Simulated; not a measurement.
An input (plane waves, PAW) for RbLaS2 (NaFeO2-type structure) that has something wrong with it:

```yaml
crystal:
  lattice:
    - [2.164014420681, 1.249394308311, 7.6828650732]
    - [-2.164014420681, 1.249394308311, 7.6828650732]
    - [0.0, -2.498788616621, 7.6828650732]
  atoms:
    - { symbol: Rb, position: [0.5, 0.5, 0.5] }
    - { symbol: La, position: [0.0, 0.0, 0.0] }
    - { symbol: S, position: [0.2675134785, 0.2675134785, 0.2675134785] }
    - { symbol: S, position: [0.7324865215, 0.7324865215, 0.7324865215] }
basis:
  ecutwfc: 420
  ecutrho_ratio: 4
kpoints:
  mp_grid: { grid: [0, 10, 10] }
hamiltonian:
  xc: pbe
scf:
  occupations: { method: gaussian, width: 0.05 }
  max_iter: 80
output:
  forces: true
  stress: true
```

Launched as:
```sh
dft run input.yaml --threads 2 --pin off --max-ram 2662MiB --backend cpu --events-out ev --progress --plain --runs-dir out
```

What is wrong with it?

A k-mesh with a zero. Against the sound input: kpoints.mp_grid.grid: [10, 10, 10] → [0, 10, 10] (the cap on iterations is only a precaution).

What the program printed:

```
Error: invalid value for `kpoints.mp_grid.grid`: each dimension must be in 1..=255
```

The input was refused before any iteration. It ran for 0.06 s on 2 threads of Arm Neoverse V1, on a shared host, peak memory 0.081 GiB. The run before the change (PBE, 420 eV, 10×10×10 mesh) gave:

| run | P (GPa) | gap on the mesh (eV) | cell moment (μB) | largest force component (eV/Å) |
| --- | --- | --- | --- | --- |
| sound | 0.0 | 2.68 | – | 0.000 |

The start was a prototype's sites filled with these elements; the Crystallography Open Database holds the compound in this structure.

Of that run: Semilocal functionals underestimate band gaps, commonly by a third or more.
